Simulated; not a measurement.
# Structure relaxation of Ba2Al

Theory: DFT PBE, scalar-relativistic, plane waves, PAW. Cutoff 420 eV, Γ-centred k mesh, Gaussian smearing, no spin polarisation in the final step.

The start puts Ba2Al on the fluorite structure type (Fm-3m, No. 225), with Al in place of Ca, Ba in place of F, at a guessed volume.

```yaml
crystal:
  lattice:
    - [0.00000, 3.53637, 3.53637]
    - [3.53637, 0.00000, 3.53637]
    - [3.53637, 3.53637, 0.00000]
  atoms:
    - { symbol: Ba, position: [0.25000, 0.25000, 0.25000] }
    - { symbol: Ba, position: [0.75000, 0.75000, 0.75000] }
    - { symbol: Al, position: [0.00000, 0.00000, 0.00000] }
```

Cell and atoms relax at zero pressure; the relaxation can't lower the symmetry of the start. After a coarse first stage the cell is made exact in the group found at 0.06 Å.

The zero of energy is the elements' standard structures at the same level; no fitted shifts are applied.

**Question.** Describe the relaxed structure.

**Answer.** It keeps Fm-3m (No. 225). The result has the fluorite structure. Conventional cell: a = 8.320 Å. Ba has 4 Al at 3.60 Å and 6 Ba at 4.16 Å; Al is coordinated by 8 Ba at 3.60 Å.

```cif
data_structure
_symmetry_space_group_name_H-M 'Fm-3m'
_symmetry_Int_Tables_number 225
_cell_length_a 8.3195
_cell_length_b 8.3195
_cell_length_c 8.3195
_cell_angle_alpha 90.000
_cell_angle_beta 90.000
_cell_angle_gamma 90.000
_cell_volume 575.83
loop_
_atom_site_label
_atom_site_type_symbol
_atom_site_symmetry_multiplicity
_atom_site_Wyckoff_symbol
_atom_site_fract_x
_atom_site_fract_y
_atom_site_fract_z
_atom_site_occupancy
Ba1 Ba 8 c 0.25000 0.75000 0.75000 1
Al1 Al 4 a 0.00000 0.00000 0.00000 1
```

**Question.** What are its volume, energy, density and gap?

**Answer.** The volume per atom is 47.99 Å³, the density is 3.48 g/cm³ and the energy over the elements is 0.01 eV/atom. The gap on the 10×10×10 mesh is 0 eV (a metal).

The final run used a 10×10×10 mesh on its 3-atom cell and 0.10 eV smearing. The k mesh leaves about 4 meV/atom of noise in metals. A later test with randomly moved atoms came back to it.

Cost: 5 runs of about 7.4 core-minutes in all, on Intel Xeon Platinum 8488C (Sapphire Rapids) (shared hosts).